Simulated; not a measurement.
Method: DFT PBE, scalar-relativistic, plane waves, PAW. Settings: cutoff 420 eV, Γ-centred meshes spaced at most about 0.3 Å⁻¹, and about 0.25 Å⁻¹ or finer for metals (2π included), Gaussian smearing. No spin polarisation in the final relaxations.

These are static total energies at zero pressure. All come from trial cells, and lower structures may exist.

Question: Which of these relaxed structures of CsTlS is the lowest in energy?
A.

```
Cs Tl S
1.0
     4.51001    0.00000    0.00000
     0.00000    4.51001    0.00000
     0.00000    0.00000    6.55217
Cs Tl S
1 1 1
Direct
  0.50000 0.50000 0.50000
  0.00000 0.00000 0.00000
  0.50000 0.50000 0.00000
```

B.

```
Cs Tl S
1.0
     5.55568    0.00000    0.00000
    -2.77784    4.81136    0.00000
     0.00000    0.00000    4.39236
Cs Tl S
1 1 1
Direct
  0.00000 0.00000 0.50000
  0.33333 0.66667 0.00000
  0.66667 0.33333 0.50000
```

Answer: A. It has space group P4/mmm (No. 123); the next, B, with space group P-6m2 (No. 187), lies 127 meV/atom higher. Counting S atoms around Cs and Tl (those within 1.25 times the shortest such distance or 1.15 times the sum of covalent radii, 1.27 where that leaves under three; the shortest distance is added where it exceeds 1.18 times the sum of covalent radii), the lowest has Cs 2, Tl 4 from 3.2 Å and the next has Cs 3, Tl 6 from 3.9 Å.

Spin–orbit coupling, which can matter for Tl, is left out. Cells relaxed within their symmetry can be saddle points. Some candidate types were left out of the draw beforehand, so a known form may be missing.

Of two of the runs behind this (PBE cell relaxation; inputs of 3 atoms), the shorter took 11 s of wall time and the longer 19 s, on one thread of AMD EPYC 9R45 (Zen 5). Launch command: `dft run input.yaml --threads 1 --pin off --max-ram 2560MiB --backend cpu --events-out ev --progress --plain --runs-dir out`. The hosts were shared, and the program was a development build.
